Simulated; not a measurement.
## N-14 quadrupole couplings of several crystals

Method: Kohn–Sham DFT, r2SCAN, plane waves and PAW, scalar-relativistic, 500 eV cutoff. Q(N-14) = 20.44 mb, I = 1. The cells come from the COD, with the atoms relaxed (PBE, cell held). Calculated pressures reach 3 GPa in size and forces 0.2 eV/Å in them. Spin–orbit coupling is left out, which moves gradients at and beside heavy atoms (Hf, Ta) by some per cent and at some sites by far more.

Q: Rank the structures by their largest N-14 |C_Q|, smallest first.
A.
Hf3N4
Space group I-43d (No. 220); a = 6.7010 Å.

| site | Wyckoff | site symmetry | x | y | z |
| --- | --- | --- | --- | --- | --- |
| Hf | 12a | -4.. | 0.3750 | 0.0000 | 0.2500 |
| N | 16c | .3. | 0.0678 | 0.0678 | 0.0678 |
B.
Si3N4
Space group P6_3/m (No. 176); a = 7.6170, c = 2.9134 Å, γ = 120.00°.

| site | Wyckoff | site symmetry | x | y | z |
| --- | --- | --- | --- | --- | --- |
| Si | 6h | m.. | 0.1740 | 0.7679 | 0.2500 |
| N7 | 2c | -6.. | 0.3333 | 0.6667 | 0.2500 |
| N9 | 6h | m.. | 0.3298 | 0.0300 | 0.2500 |
C.
Ta3N5
Space group Cmcm (No. 63); a = 3.8862, b = 10.2118, c = 10.2624 Å.

```
site  Wyckoff  site symmetry       x       y       z
 Ta1       4c            m2m  0.5000  0.6983  0.2500
 Ta3       8f            m..  0.5000  0.6337  0.5597
  N7       4c            m2m  0.5000  0.2637  0.2500
  N9       8f            m..  0.5000  0.5470  0.1200
 N13       8f            m..  0.5000  0.8095  0.0734
```
D.
TaNO
Space group P2_1/c (No. 14); a = 4.9900, b = 5.0500, c = 5.2000 Å, β = 99.80°.

| site | Wyckoff | site symmetry | x | y | z |
| --- | --- | --- | --- | --- | --- |
| Ta | 4e | 1 | 0.2938 | 0.0456 | 0.2159 |
| N | 4e | 1 | 0.4428 | 0.7559 | 0.4798 |
| O | 4e | 1 | 0.0621 | 0.3258 | 0.3467 |

A: A (0.406 MHz), D (0.541 MHz), C (1.19 MHz), B (2.48 MHz).

Timing: 4 timed runs behind this (inputs of 12 to 16 atoms) needed 8.1 to 29 s of wall time each, on 4 threads of Arm Neoverse V1 or Arm Neoverse V2. Launch command: `dft run input.yaml --threads 4 --pin off --max-ram 8192MiB --backend cpu --events-out ev --progress --plain --runs-dir out`. The hosts were shared, so the times are rough. The program was a development build.
